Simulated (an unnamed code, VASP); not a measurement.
# One calculation of CuO, two programs

Contents of INCAR:

```
SYSTEM = CuO
ALGO = Normal ; EDIFF = 1E-6
ENCUT = 520 ; GGA = PE
ISIF = 2 ; ISMEAR = -1
LASPH = .True. ; LCHARG = .False.
LREAL = .False. ; LWAVE = .False.
NBANDS = 16 ; NELM = 100
PREC = Accurate ; SIGMA = 0.05
```

File KPOINTS:

```
k-points
0
Gamma
  10 10 10
  0 0 0
```

POSCAR

```
CuO
1.0
    2.5525506100      0.0000000000      0.0000000000
    0.0000000000      2.5525506100      0.0000000000
    0.0000000000      0.0000000000      2.5525506100
Cu O
1 1
Direct
    0.0000000000      0.0000000000      0.0000000000
    0.5000000000      0.5000000000      0.5000000000
```

File input.yaml:

```yaml
crystal:
  lattice:
    - [2.55255061, 0.0, 0.0]
    - [0.0, 2.55255061, 0.0]
    - [0.0, 0.0, 2.55255061]
  atoms:
    - { symbol: Cu, position: [0.0, 0.0, 0.0] }
    - { symbol: O, position: [0.5, 0.5, 0.5] }
kpoints:
  mp_grid: { grid: [10, 10, 10] }
scf:
  occupations: { method: fermi_dirac, width: 0.05 }
hamiltonian:
  xc: pbe
  pseudopotentials: { kind: all_electron, lapw: { basis_error: 0.001 } }
output:
  forces: true
  stress: true
  eigenvalues: true
  populations: true
```

Measurements of this composition are mostly on another form, of space group No. 15.

Alike in both runs: task single point; functional PBE; k mesh 10 × 10 × 10; occupations fermi-dirac, width 0.05 eV; no spin polarisation.

|  | VASP | unnamed code |
| --- | --- | --- |
| version | VASP 6.6.1 | unnamed code |
| potentials or method | VASP PAW PBE potentials, release 64 (Cu, O) | all-electron LAPW, scalar-relativistic |
| plane-wave cutoff (eV) | 520 | see its input |

```csv
,VASP,unnamed code,unnamed code less VASP
gap on the k mesh at the Fermi level (eV),none,none,-
pressure (GPa),21.1,20.8,-0.27
```

A gap of «none» marks a metal or a gap that the smearing closes. The unnamed code ran all-electron here, so the differences hold the error of VASP's frozen core and of both bases.

Caveats: so large a pressure means that the cell lies far from this level's equilibrium, or that cutoff or potentials fall short; an odd number of electrons without spin polarisation forces a metal; a magnetic or distorted state may lie lower; the run has no spin polarisation; semilocal functionals often make such compounds metallic where correlation or magnetic order opens a gap, which also shifts bond lengths.

Run times:

- unnamed code: 6.2 s of wall time on 1 thread of an AMD EPYC 7R43 (Zen 3), started by `dft run input.yaml --threads 1 --pin off --max-ram 3072MiB --backend cpu --events-out ev --progress --plain --runs-dir out`.

Each run was timed once on a shared host, so it is rough. A run may also have computed things that aren't shown. The unnamed code was a development build. These times show the scale of the cost.
